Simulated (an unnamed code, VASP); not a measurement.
## Two plane-wave programs on InSe

The input INCAR:

```
SYSTEM = InSe
ALGO = Normal
DIPOL = 0.5 0.5 0.326
EDIFF = 1E-6
ENCUT = 520
GGA = PE
GGA_COMPAT = .FALSE.
IDIPOL = 3
ISIF = 2
ISMEAR = 0
LASPH = .TRUE.
LCHARG = .TRUE.
LDIPOL = .TRUE.
LORBIT = 11
LORBMOM = .TRUE.
LREAL = .FALSE.
LSORBIT = .TRUE.
LVACPOTAV = .TRUE.
LVHAR = .TRUE.
LWAVE = .FALSE.
MAGMOM = 0 0 0 0 0 0 0 0 0 0 0 0
NBANDS = 52
NELM = 150
PREC = Accurate
SIGMA = 0.01
```

KPOINTS

```
k-points
0
G
  6 6 1
  0 0 0
```

POSCAR

```
InSe
1.0
    4.0372203537      0.0000000000      0.0000000000
   -2.0186101768      3.4963353870      0.0000000000
    0.0000000000      0.0000000000     33.7651760032
In Se
2 2
Direct
    0.3333333333      0.6666666667      0.3671853168
    0.3333333333      0.6666666667      0.2843735555
    0.6666666667      0.3333333333      0.4045734832
    0.6666666667      0.3333333333      0.2469853891
```

Input for the unnamed code:

```yaml
crystal:
  lattice:
    - [4.0372203537, 0.0, 0.0]
    - [-2.0186101768, 3.496335387, 0.0]
    - [0.0, 0.0, 33.7651760032]
  atoms:
    - { symbol: In, position: [0.3333333333, 0.6666666667, 0.3671853168] }
    - { symbol: In, position: [0.3333333333, 0.6666666667, 0.2843735555] }
    - { symbol: Se, position: [0.6666666667, 0.3333333333, 0.4045734832] }
    - { symbol: Se, position: [0.6666666667, 0.3333333333, 0.2469853891] }
  periodic: [true, true, false]
kpoints:
  mp_grid: { grid: [6, 6, 1] }
hamiltonian:
  xc: pbe
scf:
  occupations: { method: fixed }
  n_extra_bands: 32
magnetization:
  noncollinear: true
  spin_orbit: true
output:
  optics: { e_range: [0, 13], de: 0.05, sigma: 0.1, bands: scf }
```

Alike in both runs: task single point; functional PBE; k mesh 6 × 6 × 1; non-collinear spin, spin-orbit coupling.

|  | VASP | unnamed code |
| --- | --- | --- |
| version | VASP 6.6.1 | unnamed code |
| potentials or method | VASP PAW PBE potentials, release 64 (In_d, Se) | plane waves, PAW |
| plane-wave cutoff (eV) | 520 | 420 |
| occupations | gaussian, width 0.01 eV | fixed |
| valence electrons in the cell | 38 | 58 |

VASP gave:

| Quantity | Value |
| --- | --- |
| gap on the k mesh at the Fermi level (eV) | 1.49 |
| net moment per atom (μB) | 0.00 |

Task: What did the unnamed code give for the same quantities?

Result: gap on the k mesh at the Fermi level (eV): 1.51; net moment per atom (μB): 0.00.

The two sets of potentials don't hold the same shells in valence. The unnamed code warned: «optics_gap_not_shown_off_mesh».

How long it took:

- unnamed code: 180 s of wall time on 4 threads of an Arm Neoverse V1, started by `dft run input.yaml --threads 4 --pin off --max-ram 5529MiB --backend cpu --events-out ev --progress --plain --runs-dir out`.

Each time is that of a single run on a shared host, so it is rough. A time includes anything else that the run computed. The unnamed code was a development build.
